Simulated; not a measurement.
The elements of this relaxed trial crystal are hidden behind letters.

```
lattice vectors (Å)
   4.4024   -2.4993    0.0000
   4.4024    2.4993    0.0000
  -0.0636    0.0000    5.5720
fractional positions
X 0.9984 0.4665 0.1630
X 0.5335 0.0016 0.8370
Z 0.4704 0.5296 0.5000
Q 0.2775 0.1487 0.0500
Q 0.6050 0.2588 0.7327
Q 0.1187 0.5958 0.3828
Q 0.4042 0.8813 0.6172
Q 0.8513 0.7225 0.9500
Q 0.7412 0.3950 0.2673
```

The calculation used DFT PBE, scalar-relativistic, plane waves, PAW. The final run on the 9-atom cell used 420 eV, a Γ-centred 6×6×4 mesh, 0.02 eV smearing and no spin polarisation.

| Property | Result |
| --- | --- |
| Space group | C2 (No. 5) |
| Conventional cell | a = 8.805 Å, b = 4.999 Å, c = 5.572 Å, β = 90.7° |
| Volume per atom | 13.62 Å³ |
| Density | 3.04 g/cm³ |
| Energy over the elements | −2.368 eV/atom |
| Gap on the 6×6×4 mesh of the 9-atom cell | 4.56 eV |

Energies are uncorrected and count from the elements' standard states at the same level.

Task: X is a p-block element of period 3, Z is a p-block element of period 4 and Q is a p-block element of period 2. Which elements are they?

Result: X = Si, Z = Ge, Q = O, so the formula is Si2GeO6. Density times volume gives a mean mass of 3.04 × 13.62/1.6605 = 24.9 u per atom, and this set has 25.0 u. Si has 4 O at 1.63–1.64 Å; Ge is surrounded by 4 O at 1.75–1.76 Å; O on its first site is surrounded by 2 Si at 1.63 Å; 2 more sites not described. Other sets within the hints have nearly the same mass, so mass alone doesn't settle it; this one was computed.

Kohn–Sham gaps at this level usually fall short of measured ones. Symmetry constrained the relaxation, so the result can be a saddle point.

Wall-clock times with 9 atoms in the input, where recorded: PBE single point, 10 s; PBE cell relaxation (2 runs), 2 to 3.4 min each. They ran on one thread of Intel Xeon 6975P-C (Granite Rapids). Launch command: `dft run input.yaml --threads 1 --pin off --max-ram 2560MiB --backend cpu --events-out ev --progress --plain --runs-dir out`. Each time covers all that its run computed. The hosts were shared with other jobs. The program was a development build.
